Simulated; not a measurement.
# K2S (antifluorite): gap against strain (uniaxial along z, other directions held)

Antifluorite K2S, relaxed with r2SCAN, then strained (uniaxial along z, other directions held; changes of length per length, axes as in the cell below) with the atoms relaxed again within the symmetry that is left. It is cubic, Fm-3m (No. 225); conventional cell a = 7.406 Å, 33.84 Å³ an atom. S has 8 K at 3.21 Å; K has 4 S at 3.21 Å. No spin polarisation and no zero-point or thermal motion.

```
S K
1.0
     0.00000    3.70276    3.70276
     3.70276    0.00000    3.70276
     3.70276    3.70276    0.00000
S K
1 2
Direct
  0.00000 0.00000 0.00000
  0.25000 0.25000 0.25000
  0.75000 0.75000 0.75000
```

Gaps are the least over each mesh (PBE 6×6×6, r2SCAN 6×6×6, HSE06 4×4×4 when unstrained) and the special points, which keep their unstrained names; stress is the change from the unstrained cell, compression positive.

```
strain (%)  gap, PBE (eV)  gap, r2SCAN (eV)  gap, HSE06 (eV)  edges, HSE06  stress along the strain, r2SCAN (GPa)  energy rise, r2SCAN (meV/atom)
     -2.64          2.430             2.803            3.365         X → Γ                                  +0.95                             2.7
       0.0          2.381             2.754            3.309         X → Γ                                   0.00                             0.0
     +2.31          2.303             2.677            3.223         X → Γ                                  -0.80                             1.9
```

Task: Estimate the row for a strain of +1.0 %.

Result:
```
strain (%)  gap, PBE (eV)  gap, r2SCAN (eV)  gap, HSE06 (eV)  edges, HSE06  stress along the strain, r2SCAN (GPa)  energy rise, r2SCAN (meV/atom)
      +1.0          2.347             2.720            3.272         X → Γ                                  -0.35                             0.4
```

Between zero and the nearest strains the slope of the HSE06 gap against strain is -0.021 eV per percent for negative and -0.037 for positive strain.

The meshes of the hybrids are coarse, so their gaps aren't converged to the digits shown.

Wall-clock times with 3 atoms in the input: PBE single point (4 runs), 0.72 to 1.3 s each; r2SCAN single point (4 runs), 1.7 to 3.2 s each; HSE06 single point (4 runs), 22 to 40 s each. They ran on 2 to 4 threads of Intel Xeon 6975P-C (Granite Rapids), where recorded. Launch command of the longest: `dft run input.yaml --threads 2 --pin off --max-ram 2211MiB --backend cpu --events-out ev --progress --plain --runs-dir out`. Each time covers all that its run computed. Some hosts were shared, and the program was a development build.
